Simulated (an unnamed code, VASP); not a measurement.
# One calculation of BaO, two programs

The input INCAR:

```
SYSTEM = BaO
ALGO     = Normal         ! electronic algorithm
EDIFF    = 1E-7           ! SCF threshold, eV
ENCUT    = 520            ! plane-wave cutoff, eV
GGA      = PE             ! functional
ISIF     = 2              ! what is computed and relaxed
ISMEAR   = 0              ! smearing method
LASPH    = .TRUE.         ! aspherical terms in the spheres
LCHARG   = .FALSE.        ! write CHGCAR
LREAL    = .FALSE.        ! projectors in reciprocal space
LWAVE    = .FALSE.        ! write WAVECAR
NBANDS   = 15             ! bands
NELM     = 60             ! most SCF steps
PREC     = Accurate       ! precision mode
SIGMA    = 0.02           ! smearing width, eV
```

Contents of KPOINTS:

```
k-points
0
G
  8 8 8
  0 0 0
```

POSCAR

```
BaO
1.0
    3.2615000000      0.0000000000      0.0000000000
    0.0000000000      3.2615000000      0.0000000000
    0.0000000000      0.0000000000      3.2615000000
Ba O
1 1
Direct
    0.0000000000      0.0000000000      0.0000000000
    0.5000000000      0.5000000000      0.5000000000
```

Input for the unnamed code:

```yaml
crystal:
  lattice:
    - [3.2615, 0.0, 0.0]
    - [0.0, 3.2615, 0.0]
    - [0.0, 0.0, 3.2615]
  atoms:
    - { symbol: Ba, position: [0.0, 0.0, 0.0] }
    - { symbol: O, position: [0.5, 0.5, 0.5] }
basis:
  ecutwfc: 420
kpoints:
  mp_grid: { grid: [8, 8, 8] }
hamiltonian:
  xc: pbe
scf:
  occupations: { method: gaussian, width: 0.02 }
output:
  forces: true
  stress: true
  eigenvalues: true
```

Alike in both runs: task single point; functional PBE; k mesh 8 × 8 × 8; occupations gaussian, width 0.02 eV; no spin polarisation.

```csv
,VASP,unnamed code
version,VASP 6.6.1,unnamed code
potentials or method,"VASP PAW PBE potentials, release 64 (Ba_sv, O)","scalar-relativistic, plane waves, PAW"
plane-wave cutoff (eV),520,420
valence electrons in the cell,16,16
```

```tsv
	VASP	unnamed code	unnamed code less VASP
gap on the k mesh at the Fermi level (eV)	1.62	1.81	+0.194
least direct gap on the mesh (eV)	1.62	1.81	+0.194
pressure (GPa)	9.9	6.3	-3.55
```

One of these differences is far larger than is usual between the two programs; its cause wasn't traced. With one functional, cell and mesh, what is left measures potentials, basis and numerics.

Caveats: spin-orbit coupling is left out, which moves the levels of the heavy elements. A k mesh can miss the band edges.

Run times:

|  | unnamed code | VASP |
| --- | --- | --- |
| wall time | 2.5 s | not given |
| run on | 1 thread | 1 core |
| processor | Arm Neoverse N1 | Intel Xeon 6975P-C (Granite Rapids) |
| launch command | `dft run input.yaml --threads 1 --pin off --max-ram 1228MiB --backend cpu --events-out ev --progress --plain --runs-dir out` | `mpirun -np 1 vasp_std > vasp.out` |

Each time is that of a single run on a host shared with other jobs, which can slow it. A time includes anything else that the run computed. The unnamed code was a development build.
